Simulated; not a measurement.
Level of theory: DFT PBE, scalar-relativistic, plane waves, PAW. All cells share a 420 eV cutoff and Γ-centred k meshes spaced at most about 0.3 Å⁻¹ (about 0.25 or finer for metals, 2π included). Spin is collinear in cells that carry moments; the others ran without spin or lost their moments.

Temperature and zero-point effects are left out.

Two relaxed structures of NbVTe4:

A. (no moments)

```
CELL_PARAMETERS angstrom
3.64036 0.00000 0.00000
-1.82018 3.15265 0.00000
0.00000 0.00000 14.31136
ATOMIC_POSITIONS crystal
Nb 0.66667 0.33333 0.00000
V 0.00000 0.00000 0.50000
Te 0.66667 0.33333 0.37974
Te 0.66667 0.33333 0.62026
Te 0.00000 0.00000 0.13008
Te 0.00000 0.00000 0.86992
```

B. (parallel moments up to 1.3 μB)

```
CELL_PARAMETERS angstrom
6.35379 0.00000 0.00000
0.00000 3.65966 0.00000
-0.02964 0.00000 7.36725
ATOMIC_POSITIONS crystal
Nb 0.00000 0.00000 0.00000
V 0.50000 0.50000 0.00000
Te 0.17383 0.50000 0.75395
Te 0.82617 0.50000 0.24605
Te 0.65763 0.00000 0.76126
Te 0.34236 0.00000 0.23875
```

Question: Which would you expect to be lower, and how large is the difference?

Answer: B is lower, by 11 meV/atom. A has Nb and V ordered on 2H molybdenite sites, space group P-6m2 (No. 187), 27.4 Å³/atom and no gap on its mesh; B has space group P2/m (No. 10), 28.6 Å³/atom and no gap. Counting Te atoms around Nb and V (those within 1.25 times the shortest such distance or 1.15 times the sum of covalent radii), A and B both have Nb 6, V 6. Their magnetic states differ too, which can make part of the margin. Both come from invented guesses. The lowest form computed is the arrangement of A with opposed moments near 1.0 μB (P-6m2), 17 meV/atom below it.

For metals, differences of a few meV/atom aren't resolved. No dispersion correction is applied, so the spacing and binding between layers, chains or molecules are poorly described (P-6m2, P2/m), and this can change margins and order among such cells. These runs have no spin–orbit coupling, which can matter for Te. The magnetic state reached may not be the lowest. Cells relaxed within their symmetry can be saddle points. Some types were kept out of the candidates beforehand, so the set may lack a known form.
